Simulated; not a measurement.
# SiTe2: how the settings move a single-point run

How sensitive is a single-point run of SiTe2 to its settings? A reference run comes first, then five runs with altered input. The cell is built on a prototype (CdCl2 type) and needn't be the phase found in nature.

Program: an electronic-structure code. Level of theory: reference: DFT, HSE06, plane waves, PAW. These are calculated values, not measurements.

2 further runs of the same task are left out: 2 that didn't finish.

## (1) The starting structure

Symmetry: R-3m, No. 166, trigonal system. The conventional cell has a = 3.775 Å, b = 3.775 Å, c = 20.638 Å, α = 90.00°, β = 90.00°, γ = 120.00°. Si (site symmetry -3m) is surrounded by 6 Te at 2.71 Å. Te (site symmetry 3m) is surrounded by 3 Si at 2.71 Å.

Structure file:

```cif
data_structure
_symmetry_space_group_name_H-M 'R-3m:H'
_symmetry_Int_Tables_number 166
_cell_length_a 3.7754
_cell_length_b 3.7754
_cell_length_c 20.6376
_cell_angle_alpha 90.000
_cell_angle_beta 90.000
_cell_angle_gamma 120.000
_cell_volume 254.75
loop_
_atom_site_label
_atom_site_type_symbol
_atom_site_symmetry_multiplicity
_atom_site_Wyckoff_symbol
_atom_site_fract_x
_atom_site_fract_y
_atom_site_fract_z
_atom_site_occupancy
Si1 Si 3 a 0.00000 0.00000 0.00000 1
Te1 Te 6 c 0.33333 0.66667 0.92186 1
```

## (2) Reference

Contents of input.yaml:

```yaml
crystal:
  lattice:
    - [1.8876949122, 1.0898611658, 6.8791868388]
    - [-1.8876949122, 1.0898611658, 6.8791868388]
    - [0.0, -2.1797223313, 6.8791868388]
  atoms:
    - { symbol: Si, position: [0.0, 0.0, 0.0] }
    - { symbol: Te, position: [0.2551965242, 0.2551965242, 0.2551965242] }
    - { symbol: Te, position: [0.7448034758, 0.7448034758, 0.7448034758] }
kpoints:
  mp_grid: { grid: [4, 4, 4] }
hamiltonian:
  xc: hse06
scf:
  occupations: { method: fermi_dirac, width: 0.02 }
  n_extra_bands: 4
output:
  forces: true
  stress: true
  eigenvalues: true
```

Launch:

```console
$ dft run input.yaml --threads 4 --pin off --max-ram 3686MiB --backend cpu --events-out ev --progress --plain --runs-dir out
```

The program printed (excerpt; [...] marks lines left out):

```text
Warning: output.stress: scf.convergence.dr2_threshold = 1e-7 eV (the SCF's general default) is looser than the 3e-10 eV advised for a printed stress (1e-10 eV for each atom of the cell: 3). What an SCF threshold leaves in a stress goes as its square root, and in the free energy as the [...]
Warning: output.stress: scf.exx.energy_threshold = 1e-6 eV is looser than the 3e-8 eV advised for a stress under a hybrid functional (1e-8 eV for each atom of the cell: 3). Every SCF of the exchange loop can meet its threshold on dr2 while the loop round them stops early: no threshold on [...]
Warning: RAYON_NUM_THREADS=4 ignored (pool sized by the plan → 4); use --threads N
[...]
scf.n_extra_bands = 4 over 18 filled bands (N_el = 36.0): the run solves 22 bands
[...]
Pseudopotentials: kind: paw
Pseudopotential: Si, paw, valence charge 4, recommended cutoff 420 eV (normal), Si.paw
Pseudopotential: Te, paw, valence charge 16, recommended cutoff 420 eV (normal), Te.paw
Functional definition: HSE06
[...]
Crystal: 3 atoms, lattice volume = 84.916 Å³
Basis set: ecut = 420 eV, 1661 PW (Γ), FFT grids on a1−a3, a2−a3, a3, exchange–correlation on 54×54×100 points (8 copies of the dense FFT grid, shifted against one another)
Bands: 22, of which v1, the nominal top of the filled ones, is band 18 counted from 1 (17 counted from 0)
Symmetry: 12 space group operations
Space group: R-3m (ITA 166), of the structure as read, at distance tolerance 4.4e-5 Å
k-points: 13 of 64
[...]
SCF iter   1: F=—  HF=-14595.418752 eV  |F-HF|=—  |Δ(HF+E_count)|=         —  Δρ=2.13e-3  dr2=9.88e-3  ethr=1.77e-3  ⟨swp⟩=7.2  Hψ=1152  notcnv=0
[...]
Frozen-core exchange: fock
[...]
SCF 2 stopped early in 7 iterations: F = -14604.636491 eV  dr2 = 4.66e-7
[...]
hybrid outer 1: dexx = +9.034e-3 eV, tail = 1.06e-4 eV
[...]
Frozen-core exchange: fock
[...]
SCF iter   7: F=-14604.636667 eV  HF=-14604.636667 eV  |F-HF|=2.36e-11  |Δ(HF+E_count)|=  1.71e-10  Δρ=1.72e-7  dr2=5.67e-11  ethr=2.23e-12  ⟨swp⟩=3.8  Hψ=621  notcnv=0  defer=2
[...]
hybrid outer 2: dexx = +2.562e-6 eV, tail = 1.57e-8 eV, Δε = 1.76e-3 eV (about 7.04e-5 eV left of the loop's levels), ΔF = 2.23e-3 eV/Å (tail 5.91e-4)
hybrid SCF converged: 2 outer / 14 inner (+10 warm-up), last move |dexx| = 2.56e-6 eV, tail = 1.57e-8 eV
Stability not checked: this state was not tested for a lower state beside it, because the functional holds exact exchange (a hybrid, or Hartree-Fock), whose exchange loop this test does not read (fock_operator; see scf.lower_state_search)
Free energy (F): -14604.636667 eV
Frozen-core exchange: fock
[...]
E sigma→0 (E₀):  -14604.633370 eV
Entropy (-TS):   -0.006594 eV (-2.198 meV/atom)
Fermi energy:    8.064304 eV
[...]
--- Forces (eV/Å), atoms counted from 1 ---
  atom   1  Si     0.00000000     0.00000000     0.00000000
  atom   2  Te    -0.00000000     0.00000000     0.23827306
  atom   3  Te     0.00000000    -0.00000000    -0.23827306
[...]
--- Stress (GPa, compression-positive) ---
        0.423997       0.000000      -0.000000
        0.000000       0.423997      -0.000000
       -0.000000      -0.000000      -0.973664
  P = ⅓ Tr σ = -0.0419 GPa (-0.419 kbar)
--- Band table (eV; the first three rows and the last of 13) ---
  k-point 0: bands = ["-31.1288", "-31.1288", "-31.1281", "-31.1281", "-31.0709", "-31.0709", "-31.0678", "-31.0678", "-31.0521", "-31.0500", "-6.9279", "-4.6480", "0.7300", "6.9582", "7.3527", "7.3527", "8.0155", "8.0155", "9.6272", "11.9669", "11.9953", "11.9953"]
[...]
```

Run time: 26 s. Hardware: 4 threads of Arm Neoverse N1, shared host; peak memory 1.3 GiB.

## (3) Changed: exchange pbe, correlation pbe, coeff 0.5

input.yaml, as its differences from that of step 2:

```diff
@@ -12,3 +12,3 @@
 hamiltonian:
-  xc: hse06
+  xc: { exchange: pbe, correlation: pbe, exx: { coeff: 0.5 } }
 scf:
```

Launch:

```console
$ dft run input.yaml --threads 4 --pin off --max-ram 3686MiB --backend cpu --events-out ev --progress --plain --runs-dir out
```

The program printed (excerpt; [...] marks lines left out):

```text
Warning: output.stress: scf.convergence.dr2_threshold = 1e-7 eV (the SCF's general default) is looser than the 3e-10 eV advised for a printed stress (1e-10 eV for each atom of the cell: 3). What an SCF threshold leaves in a stress goes as its square root, and in the free energy as the [...]
Warning: output.stress: scf.exx.energy_threshold = 1e-6 eV is looser than the 3e-8 eV advised for a stress under a hybrid functional (1e-8 eV for each atom of the cell: 3). Every SCF of the exchange loop can meet its threshold on dr2 while the loop round them stops early: no threshold on [...]
Warning: RAYON_NUM_THREADS=4 ignored (pool sized by the plan → 4); use --threads N
[...]
scf.n_extra_bands = 4 over 18 filled bands (N_el = 36.0): the run solves 22 bands
[...]
[... 3 set-up lines as earlier in the session ...]
Functional definition: unnamed
[...]
Crystal: 3 atoms, lattice volume = 84.916 Å³
[...]
Frozen-core exchange: fock
[...]
SCF iter   6: F=-14610.851734 eV  HF=-14610.851734 eV  |F-HF|=2.18e-11  |Δ(HF+E_count)|=   1.49e-9  Δρ=7.99e-8  dr2=2.51e-11  ethr=3.70e-12  ⟨swp⟩=3.2  Hψ=584  notcnv=0  defer=1
[...]
hybrid outer 2: dexx = +7.925e-8 eV, tail = 3.96e-9 eV, Δε = 1.88e-4 eV (about 1.63e-5 eV left of the loop's levels), ΔF = 1.61e-3 eV/Å (tail 9.78e-4)
hybrid SCF converged: 2 outer / 20 inner (+0 warm-up), last move |dexx| = 7.93e-8 eV, tail = 3.96e-9 eV
Stability not checked: this state was not tested for a lower state beside it, because the functional holds exact exchange (a hybrid, or Hartree-Fock), whose exchange loop this test does not read (fock_operator; see scf.lower_state_search)
Free energy (F): -14610.851735 eV
Frozen-core exchange: fock
[...]
E sigma→0 (E₀):  -14610.850432 eV
Entropy (-TS):   -0.002605 eV (-0.868 meV/atom)
Fermi energy:    7.534950 eV
[...]
--- Forces (eV/Å), atoms counted from 1 ---
  atom   1  Si     0.00000000     0.00000000     0.00000000
  atom   2  Te    -0.00000000     0.00000000     0.52633083
  atom   3  Te     0.00000000    -0.00000000    -0.52633083
[...]
--- Stress (GPa, compression-positive) ---
       -1.768012       0.000000      -0.000000
        0.000000      -1.768012      -0.000000
       -0.000000      -0.000000      -3.160448
  P = ⅓ Tr σ = -2.2322 GPa (-22.322 kbar)
--- Band table (eV; the first three rows and the last of 13) ---
[... band rows left out ...]
[...]
```

Wall time 58 s (4 threads of Arm Neoverse N1, shared host); peak memory 1.3 GiB.

A change of functional puts the total energy on another scale; the pressure goes from 0.0 to -2.2 GPa and the largest force goes from 0.24 to 0.53 eV/Å. At this fixed cell a lower pressure means that this functional prefers a smaller volume than the reference. Cost: 54 SCF cycles against 24, 58 s against 26 s.

## (4) Changing settings: exchange pbe, correlation pbe, coeff 0.4

input.yaml, as its differences from that of step 2:

```diff
@@ -12,3 +12,3 @@
 hamiltonian:
-  xc: hse06
+  xc: { exchange: pbe, correlation: pbe, exx: { coeff: 0.4 } }
 scf:
```

Launch:

```console
$ dft run input.yaml --threads 4 --pin off --max-ram 3686MiB --backend cpu --events-out ev --progress --plain --runs-dir out
```

The program printed (excerpt; [...] marks lines left out):

```text
Warning: output.stress: scf.convergence.dr2_threshold = 1e-7 eV (the SCF's general default) is looser than the 3e-10 eV advised for a printed stress (1e-10 eV for each atom of the cell: 3). What an SCF threshold leaves in a stress goes as its square root, and in the free energy as the [...]
Warning: output.stress: scf.exx.energy_threshold = 1e-6 eV is looser than the 3e-8 eV advised for a stress under a hybrid functional (1e-8 eV for each atom of the cell: 3). Every SCF of the exchange loop can meet its threshold on dr2 while the loop round them stops early: no threshold on [...]
Warning: RAYON_NUM_THREADS=4 ignored (pool sized by the plan → 4); use --threads N
[...]
scf.n_extra_bands = 4 over 18 filled bands (N_el = 36.0): the run solves 22 bands
[...]
[... 4 set-up lines as earlier in the session ...]
[...]
Crystal: 3 atoms, lattice volume = 84.916 Å³
[...]
Frozen-core exchange: fock
[...]
SCF iter   5: F=-14607.718357 eV  HF=-14607.718357 eV  |F-HF|=2.04e-10  |Δ(HF+E_count)|=  1.75e-10  Δρ=2.51e-7  dr2=2.11e-10  ethr=4.73e-12  ⟨swp⟩=3.2  Hψ=574  notcnv=0  defer=2
[...]
hybrid outer 2: dexx = +4.647e-8 eV, tail = 1.85e-9 eV, Δε = 3.14e-4 eV (about 1.97e-5 eV left of the loop's levels), ΔF = 2.14e-4 eV/Å (tail 5.60e-4)
hybrid SCF converged: 2 outer / 18 inner (+0 warm-up), last move |dexx| = 4.65e-8 eV, tail = 1.85e-9 eV
Stability not checked: this state was not tested for a lower state beside it, because the functional holds exact exchange (a hybrid, or Hartree-Fock), whose exchange loop this test does not read (fock_operator; see scf.lower_state_search)
Free energy (F): -14607.718357 eV
Frozen-core exchange: fock
[...]
E sigma→0 (E₀):  -14607.717054 eV
Entropy (-TS):   -0.002606 eV (-0.869 meV/atom)
Fermi energy:    7.715823 eV
[...]
--- Forces (eV/Å), atoms counted from 1 ---
  atom   1  Si     0.00000000    -0.00000000     0.00000000
  atom   2  Te    -0.00000000     0.00000000     0.40086851
  atom   3  Te     0.00000000    -0.00000000    -0.40086851
[...]
--- Stress (GPa, compression-positive) ---
       -0.989204       0.000000      -0.000000
        0.000000      -0.989204      -0.000000
       -0.000000      -0.000000      -2.267406
  P = ⅓ Tr σ = -1.4153 GPa (-14.153 kbar)
--- Band table (eV; the first three rows and the last of 13) ---
[... band rows left out ...]
[...]
```

It took 57 s on 4 threads of Arm Neoverse N1, shared host; peak memory 1.3 GiB.

Total energies don't compare across a change of functional; the pressure goes from 0.0 to -1.4 GPa and the largest force goes from 0.24 to 0.40 eV/Å. At this fixed cell a lower pressure means that this functional prefers a smaller volume than the reference. Cost: 51 SCF cycles against 24, 57 s against 26 s.

(Part 1 of 2 ends here.)
